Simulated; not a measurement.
**La₂H₃: rattling a relaxed structure**

The structure comes from a generated guess, relaxed at this level; another structure or a mixture of phases may lie lower.

All numbers below come from DFT PBE, scalar-relativistic, plane waves, PAW. Plane waves to 420 eV, a k mesh through Γ of 12×12×6 on the computed 5-atom cell and Gaussian smearing (0.10 eV); no spin polarisation.

The cell below (5 atoms, space group P-3m1 (No. 164)) is relaxed within its symmetry.

```
CELL_PARAMETERS angstrom
3.83708 0.00000 0.00000
-1.91854 3.32301 0.00000
0.00000 0.00000 6.43138
ATOMIC_POSITIONS crystal
La 0.66667 0.33333 0.75756
La 0.33333 0.66667 0.24244
H 0.66667 0.33333 0.38050
H 0.33333 0.66667 0.61951
H 0.00000 0.00000 0.00000
```

For the test a repeat of it with 10 atoms (edges 3.84, 6.43, 6.65 Å) was strained at random (σ = 1.5 % a component), the atoms were moved at random (σ = 0.05 Å), and all was relaxed again on a coarse 6×4×4 mesh (in the run’s order of axes) with 0.20 eV smearing, with no symmetry imposed.

The cell is a metal run without spin; a magnetic state may lie lower.

Question: What happens?

Answer: It returns, within 1 meV/atom of the unmoved cell on that mesh and with the same symmetry when read at 0.1 Å (C2/m at 0.01 Å, so small strains and shifts remain). No instability shows in this cell; modes of other wave vectors, which need another repeat, aren't tested.

Wall-clock times, where recorded: PBE single point (10 atoms), 17 s; PBE cell relaxation (2 runs, 5 to 10 atoms), 22 s to 4.2 min each. They ran on one thread of Arm Neoverse V1. Launch command: `dft run input.yaml --threads 1 --pin off --max-ram 3072MiB --backend cpu --events-out ev --progress --plain --runs-dir out`. Each time covers all that its run computed. The hosts were shared, so the times are rough. The program was a development build.
